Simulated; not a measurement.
**P started on an O site in monoclinic HfO2, 96 atoms, charge 0**

These are results of DFT, PBEsol, PAW, plane waves, not measurements.

Command:

```sh
dft run in.yaml --threads 8 --pin off --max-ram 118750MiB --runs-dir r --events-out ev --progress --plain --backend cuda --devices 0, --max-vram 170GiB
```

The input less its lattice and atoms (starting moments on atoms near the defect: 1 μB in all):

```yaml
crystal:
  symmetry: { detect: false }
kpoints:
  mp_grid: { grid: [1, 1, 1], shift: [0.25, 0.25, 0.25] }
hamiltonian:
  xc: pbesol
magnetization:
  spin_polarized: true
scf:
  occupations: { method: fermi_dirac, width: 0.01 }
relax:
  f_tol: 0.03
  max_steps: 80
  escape_saddle: false
  adjacent_minimum: "off"
output:
  forces: true
  eigenvalues: true
  populations: true
```

Start:

```
Hf O P
1.0
    10.19203    0.00000   -0.02812
     0.00000   10.35305    0.00000
    -1.73065    0.00000   10.39827
Hf O P
32 63 1
Direct
  0.13950 0.02027 0.10534
  0.13563 0.02043 0.60194
  0.13627 0.52089 0.10495
  0.13702 0.52144 0.60427
  0.63787 0.02345 0.10176
  0.64244 0.02035 0.60509
  0.63879 0.52262 0.10096
  0.64237 0.52299 0.60020
  0.35878 0.27200 0.14335
  0.36145 0.27260 0.64466
  0.36002 0.76685 0.14833
  0.36135 0.77447 0.64579
  0.85690 0.26987 0.14658
  0.86080 0.26814 0.64831
  0.86164 0.77471 0.14737
  0.85850 0.77048 0.64264
  0.36042 0.47902 0.39174
  0.35831 0.47879 0.89594
  0.35908 0.97945 0.39571
  0.36141 0.97776 0.89514
  0.86395 0.47718 0.39821
  0.85930 0.47948 0.89571
  0.85985 0.97915 0.39687
  0.85989 0.97998 0.89562
  0.13736 0.22749 0.35536
  0.13902 0.22743 0.85399
  0.14024 0.72766 0.35473
  0.13555 0.72596 0.85477
  0.63783 0.22905 0.35491
  0.63819 0.23049 0.85279
  0.63979 0.72960 0.35428
  0.64039 0.72860 0.85572
  0.03661 0.17171 0.16967
  0.03668 0.16927 0.66823
  0.03809 0.66906 0.17378
  0.03387 0.66875 0.67241
  0.53359 0.17087 0.16694
  0.53549 0.16769 0.67127
  0.53566 0.66670 0.17141
  0.53358 0.66646 0.67204
  0.46438 0.41726 0.07549
  0.46189 0.91890 0.07871
  0.46557 0.91916 0.58031
  0.96355 0.41900 0.07900
  0.96491 0.41551 0.57847
  0.96678 0.91902 0.07805
  0.96281 0.92137 0.57998
  0.46426 0.33073 0.32978
  0.46340 0.32821 0.82640
  0.46867 0.82926 0.32586
  0.46348 0.83227 0.83004
  0.96239 0.32712 0.33181
  0.96170 0.33189 0.83022
  0.96469 0.82986 0.33193
  0.97059 0.83406 0.83234
  0.03312 0.08134 0.42014
  0.03438 0.08181 0.92339
  0.03396 0.57955 0.42112
  0.03367 0.58248 0.91937
  0.53743 0.07800 0.42029
  0.53739 0.08115 0.92531
  0.53697 0.58114 0.42157
  0.53989 0.58228 0.92176
  0.22189 0.37657 0.23562
  0.22506 0.37755 0.74280
  0.22168 0.87784 0.24192
  0.22086 0.88256 0.74028
  0.72427 0.37845 0.23948
  0.72161 0.37957 0.73931
  0.72333 0.88091 0.23836
  0.72145 0.87791 0.74034
  0.27547 0.13055 0.01182
  0.27769 0.13207 0.51295
  0.27467 0.62737 0.01009
  0.27619 0.63200 0.51023
  0.77865 0.13079 0.01061
  0.77921 0.12792 0.51385
  0.77500 0.62893 0.00739
  0.77478 0.63326 0.50740
  0.28000 0.12159 0.25714
  0.27492 0.11778 0.75848
  0.27488 0.62265 0.25830
  0.27489 0.62076 0.76122
  0.77587 0.12215 0.25865
  0.77350 0.12150 0.76066
  0.77555 0.61947 0.26105
  0.77367 0.61874 0.76008
  0.22294 0.37134 0.49206
  0.22180 0.36986 0.99167
  0.22379 0.86948 0.48974
  0.21991 0.87003 0.99028
  0.72580 0.37227 0.48791
  0.72537 0.37510 0.98703
  0.72114 0.87063 0.48973
  0.72532 0.87182 0.99231
  0.46726 0.41559 0.57983
```

Steps:

```tsv
step	energy less the first (eV)	largest force component (eV/Å)
start	0.000	9.075
1	-3.394	2.484
2	-4.804	1.040
3	-5.150	0.693
4	-5.434	0.762
5	-5.648	0.529
6	-5.777	0.209
7	-5.790	0.082
8	-5.792	0.069
9	-5.793	0.029
```

End:

```xyz
96
Lattice="10.1920 0.0000 -0.0281 0.0000 10.3531 0.0000 -1.7307 0.0000 10.3983" Properties=species:S:1:pos:R:3 pbc="T T T"
Hf    1.2274    0.2075    1.0703
Hf    0.3357    0.1656    6.2583
Hf    1.2500    5.3828    1.0591
Hf    0.4008    5.3779    6.2878
Hf    6.3208    0.2108    1.0525
Hf    5.4481    0.2480    6.2537
Hf    6.3247    5.4014    1.0513
Hf    5.7133    5.4569    6.2612
Hf    3.4366    2.8205    1.4846
Hf    2.3806    2.6296    6.7502
Hf    3.4260    7.9644    1.4987
Hf    2.6041    8.0003    6.6917
Hf    8.5184    2.8020    1.4726
Hf    7.6883    2.7948    6.6920
Hf    8.5304    7.9701    1.4788
Hf    7.6779    8.0238    6.6915
Hf    3.0041    4.9742    4.0853
Hf    2.1789    4.9381    9.2293
Hf    2.9999   10.1277    4.0876
Hf    2.1306   10.0957    9.3170
Hf    8.1385    4.9543    4.0579
Hf    7.2349    4.9433    9.3007
Hf    8.0689   10.1305    4.0642
Hf    7.2126   10.1448    9.2874
Hf    0.7934    2.3437    3.6519
Hf   -0.0868    2.3643    8.9155
Hf    0.7910    7.5451    3.6610
Hf   -0.0771    7.5327    8.8720
Hf    5.8972    2.3781    3.6526
Hf    4.9856    2.3690    8.8555
Hf    5.8936    7.5433    3.6587
Hf    5.0449    7.5665    8.8404
O     0.0671    1.7462    1.7409
O    -0.7912    1.7288    6.9594
O     0.0841    6.9257    1.7500
O    -0.7961    6.9254    6.9429
O     5.1750    1.7679    1.7319
O     4.2696    1.8390    6.8993
O     5.1724    6.9364    1.7536
O     4.4896    7.1722    6.8341
O     4.5805    4.3743    0.8276
O     4.5787    9.5154    0.8364
O     3.6684    9.6160    6.0456
O     9.6815    4.3370    0.8053
O     8.8182    4.3553    6.0014
O     9.6765    9.5129    0.8042
O     8.8004    9.5254    5.9750
O     4.1479    3.4182    3.4640
O     3.1244    3.1626    8.8137
O     4.1391    8.5676    3.4419
O     3.2735    8.5501    8.6314
O     9.2546    3.4055    3.3863
O     8.3648    3.3805    8.6315
O     9.2407    8.5846    3.4028
O     8.3968    8.6226    8.5911
O    -0.3835    0.8202    4.3395
O    -1.2372    0.8136    9.5668
O    -0.3087    5.9722    4.3459
O    -1.2238    5.9949    9.5560
O     4.7392    0.8284    4.3215
O     3.9125    0.7352    9.5064
O     4.7875    5.9579    4.3606
O     3.8915    6.0241    9.5372
O     1.8675    3.9197    2.4830
O     0.8547    3.8614    7.7108
O     1.8619    9.0893    2.4806
O     1.0037    9.0835    7.6782
O     6.9618    3.9189    2.4630
O     6.1384    3.9358    7.6687
O     6.9507    9.0916    2.4651
O     6.1120    9.1472    7.6825
O     2.8022    1.3253    0.0993
O     1.8863    1.2780    5.2633
O     2.8094    6.5023    0.0820
O     1.9502    6.5400    5.2688
O     7.8799    1.3409    0.0637
O     7.0229    1.3584    5.2618
O     7.9115    6.5064    0.0608
O     7.1412    6.5967    5.2107
O     2.3687    1.2442    2.6832
O     1.4422    1.1789    7.9100
O     2.3799    6.4131    2.6883
O     1.4490    6.4628    7.8944
O     7.4572    1.2457    2.6619
O     6.5652    1.2664    7.8583
O     7.4699    6.4161    2.6538
O     6.6647    6.4459    7.8758
O     1.4422    3.7824    5.0698
O     0.5613    3.8361   10.2964
O     1.4269    9.0010    5.0782
O     0.5619    9.0019   10.2890
O     6.5473    3.8688    5.0669
O     5.6415    3.8344   10.2576
O     6.4925    9.0500    5.0730
O     5.6619    9.0043   10.2737
P     3.4465    4.8290    6.7867
```

The calculation finished and met its thresholds.

Time: 15 s of wall time on one NVIDIA GB200 with 8 processor threads, on a host shared with other runs; peak host memory 2.3 GiB.

Task: How much energy did the relaxation gain, and which atom moved most?

Result: 5.79 eV in 9 steps, from a start with small random displacements; atom 96 (P) moved 0.98 Å, the median atom 0.05 Å (drift of the whole cell removed).

The moment started at 1 μB and ended at 1.0 μB; no other spin state is shown. The one k point has no symmetry partners, which can distort the end along one axis.
